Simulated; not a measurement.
# LaSb (rocksalt): equation of state

The task here is to estimate one member of a computed series from the others.

Computed with an electronic-structure code (DFT PBE, scalar-relativistic, plane waves, PAW, unless a step's input says otherwise).

1 further run of the same task is left out (it didn't finish).

**Starting point**

It takes space group Fm-3m (No. 225, cubic). Conventional cell: a = 6.549 Å, b = 6.549 Å, c = 6.549 Å, α = 90.00°, β = 90.00°, γ = 90.00°. La (site symmetry m-3m) has 6 Sb at 3.27 Å as nearest neighbours. Sb (site symmetry m-3m) is surrounded by 6 La at 3.27 Å.

Structure file:

```xyz
2
Lattice="0.0000 3.2745 3.2745 3.2745 0.0000 3.2745 3.2745 3.2745 0.0000" Properties=species:S:1:pos:R:3 pbc="T T T"
La    3.2745    3.2745    3.2745
Sb    0.0000    0.0000    0.0000
```

An earlier run at PBE left this cell at 35.111 Å³/atom and 0.00 GPa (10×10×10 mesh).

Volume factors to run: 0.980, 1.020, 0.960, 1.040, 1.070, 1.100, 0.945.

Set-up of the first run:

The input, input.yaml:

```yaml
crystal:
  lattice:
    - [0.0, 3.2525373561, 3.2525373561]
    - [3.2525373561, 0.0, 3.2525373561]
    - [3.2525373561, 3.2525373561, 0.0]
  atoms:
    - { symbol: La, position: [0.5, 0.5, 0.5] }
    - { symbol: Sb, position: [0.0, 0.0, 0.0] }
basis:
  ecutwfc: 420
  ecutrho_ratio: 4
kpoints:
  mp_grid: { grid: [10, 10, 10] }
hamiltonian:
  xc: pbe
scf:
  occupations: { method: gaussian, width: 0.05 }
output:
  forces: true
  stress: true
  eigenvalues: true
```

Command:

```sh
$ dft run input.yaml --threads 2 --pin off --max-ram 3072MiB --backend cpu --events-out ev --progress --plain --runs-dir out
```

Steps of the session up to this table: Volume × 0.980; Volume × 1.020; Scaling the volume by 0.960; Volume × 1.040; At 1.070 of the relaxed volume; Scaling the volume by 1.100; Volume × 0.945.

One of the session's tables, all rows but one given; the rest of the session is left out.

It belongs to the step «The fit». 

```
volume (Å³/atom)  energy (meV/atom)  pressure (GPa)
          33.180              19.04            3.32
          33.706               9.80            2.32
          34.409               2.36            1.10
          35.111               0.00            0.00
          35.813                  ?               ?
          36.515               8.56           -1.88
          37.569              24.80           -3.04
          38.622              48.17           -4.05
```

Q: Estimate the row for volume (Å³/atom) = 35.813 from the others.

Worked estimate for «energy (meV/atom)». A straight line through the neighbours (35.111, 0.00) and (36.515, 8.56) gives 0.00 + (8.56 − 0.00) × (35.813 − 35.111) / (36.515 − 35.111) = 4.28; a parabola fitted to 4 rows on both sides gives 2.32.

The run gave: energy (meV/atom): 2.23; pressure (GPa): -0.99. In «energy (meV/atom)» the line misses by +2.05 and the parabola by +0.09.

Time and hardware: 8 of the runs behind this (PBE single point; inputs of 2 atoms) needed 3.2 to 20 s of wall time each (median 4.4 s), on 2 threads of Arm Neoverse N1. The hosts were shared, so the times are rough. The program was a development build.
